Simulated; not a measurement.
## What DFT gives for TiPd

```xyz
4
Lattice="6.3736 0.2100 -0.0332 0.1050 3.1583 -0.0313 -0.0166 -0.0313 2.9657" Properties=species:S:1:pos:R:3 pbc="T T T"
Ti    1.7736    1.6468    1.3801
Ti    4.7872    1.6599    1.2731
Pd    6.3764    0.3413    0.0520
Pd    3.3123    0.1652   -0.0071
```

Single point with PBE, no spin polarisation. Cutoff 420 eV, PAW datasets, 3×6×6 (shifted by 0, 0, 0.5 steps) k mesh, cold filling (width 0.2733 eV).

Problem. What happens at the Fermi level?

Solution. It is a metal, with about 6.1 states/eV a cell as the mean within 0.25 eV of the Fermi level, mostly Ti d (74 %) and Pd d (14 %).

Problem. Is it stable against the elements?

Solution. -0.32 eV an atom against the elements' usual phases (free molecules for gases, crystals otherwise, with no correction for O₂ or N₂), so it is bound against them; other compounds may still compete. Relaxing would lower it.

Problem. Give the Bader charges.

Solution. Bader charges in e: Ti +1.24 to +1.28, Pd -1.33 to -1.19. In the mean Ti gives up most and Pd takes most.

Problem. What do density and ELF say about some of the short contacts?

Solution. Ti–Pd at 2.40 Å: least valence density 0.47 e/Å³ and ELF 0.22 there. Ti–Ti at 2.97 Å: least valence density 0.19 e/Å³ and ELF 0.27 there. These are pseudo-fields; inside the PAW spheres they differ from the all-electron ones.

Problem. What does the stress say?

Solution. The pressure is 16.3 GPa (compression positive), so with the atoms held at these fractions the cell would first expand; the forces are large, so a full relaxation may end otherwise. The principal stresses 11.0, 14.6, 23.2 GPa differ, so its shape would change too.

Problem. Which atom feels the largest force, and which way?

Solution. The largest is on Ti2: 1.76 eV/Å, components (0.71, 1.05, 1.23). It makes 114° with the line to a nearest neighbour, Pd3 at 2.40 Å.

Origin: a strained cell with displaced atoms, so it need not be a known compound. Caveats: many states at the Fermi level without spin polarisation, so a magnetic state may lie lower; the k mesh is coarse if the cell is a metal; atoms or cell far from equilibrium; wide smearing.

Time and hardware: the run behind this (4 atoms in its input) took 44 s of wall time on 2 threads (processor not recorded). The program was a development build.
